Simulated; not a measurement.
**PdS: reading a single point**

```
CELL_PARAMETERS angstrom
0.00000 2.59802 2.59802
2.59802 0.00000 2.59802
2.59802 2.59802 0.00000
ATOMIC_POSITIONS crystal
Pd 0.00000 0.00000 0.00000
S 0.50000 0.50000 0.50000
```

The numbers come from plane-wave PAW DFT: PBE, with U_eff = 2.0 eV on Pd d (all-electron-ortho-atomic projectors), collinear spin, 420 eV, 6×6×6 Γ-centred k points, fermi-dirac occupations (width 0.0631 eV). Nothing was relaxed.

The state carries no moments; the state need not be the lowest.

Is the cell too large or too small?

The pressure is -7.7 GPa (compression positive), so with the atoms held at these fractions the cell would first shrink.

Give the Bader charges.

Bader charges in e: Pd +0.37, S -0.37. In the mean Pd gives up most and S takes most.

Describe some of the short contacts.

Pd–S at 2.60 Å: least valence density 0.37 e/Å³ and ELF 0.30 there. Both are smooth PAW fields, read partly inside the augmentation spheres.

What happens at the Fermi level?

It is a metal, with about 1.4 states/eV a cell as the mean within 0.25 eV of the Fermi level, mostly S p (48 %) and Pd d (44 %).

Origin: a known structure type with other elements, at an estimated volume, so it need not be a known compound. Caveats: the k mesh is coarse if the cell is a metal.

Timing: the run behind this (2 atoms in its input) took 12 s (wall time) on one thread (processor not recorded). The program was a development build.
